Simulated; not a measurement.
Formation energy of KTaO3 (perovskite structure)

Method: PBE, scalar-relativistic; no spin polarisation; PAW, 420 eV, Γ-centred 8×8×8 mesh, 0.05 eV Gaussian smearing. The datasets are the program's generated set soft_2.

The start was a prototype's sites filled with these elements; the Crystallography Open Database holds the compound in this structure. The ideal cubic cell shuts out tilts of the octahedra, which such structures often take.

Symmetry: Pm-3m, No. 221, cubic system. The conventional cell has a = 4.024 Å, b = 4.024 Å, c = 4.024 Å, α = 90.00°, β = 90.00°, γ = 90.00°. K (site symmetry m-3m) is surrounded by 12 O at 2.85 Å. Ta (site symmetry m-3m) has 6 O at 2.01 Å as nearest neighbours. Around O (site symmetry 4/mmm) lie 2 Ta at 2.01 Å. (Neighbours are counted to 15 % beyond the shortest distance.)

The elements were computed in their standard states (gases as isolated molecules) with the same datasets, cutoff and functional. Total energies depend on the potentials used, so only differences within one code and one set of settings carry meaning.

Energy of the relaxed cell (5 atoms, smearing extrapolated to zero): -13178.230 eV. Elements, in eV/atom: K -1537.782, Ta -9932.251, O -564.968.

Problem. What is the formation energy?

Solution. [-13178.230 − (1 × -1537.782 + 1 × -9932.251 + 3 × -564.968)] / 5 = -2.66 eV/atom, or -256 kJ per mole of atoms.

The value is for 0 K, without zero-point energy and without any correction for the binding of gas molecules. Uncorrected semilocal values for oxides, chalcogenides and halides often miss by tenths of an eV an atom. A negative value shows stability against the elements alone, not against other compounds or structures.

Bader charges against formal ones: K +0.82 (+1), Ta +2.91 (+5), O −1.24 (−2). The cations give up 62 % of the formal charge; Bader charges stay under formal ones because the anions' density reaches into the cations' basins, the more so the higher the formal charge and the softer the anion.

Formal charges K⁺, Ta⁵⁺, O²⁻ balance and leave closed shells on every ion, so a band insulator is expected, and the gap is 2.16 eV.

Semilocal functionals underestimate band gaps, commonly by a third or more. No spin–orbit coupling, a notable omission for heavy elements.

The PBE single point behind this (5 atoms in its input) took 13 s on 4 threads of Arm Neoverse V2, with a peak memory of 0.41 GiB. Command: `dft run input.yaml --threads 4 --pin off --max-ram 7168MiB --backend cpu --events-out ev --progress --plain --runs-dir out`. The host was shared, and the program was a development build.
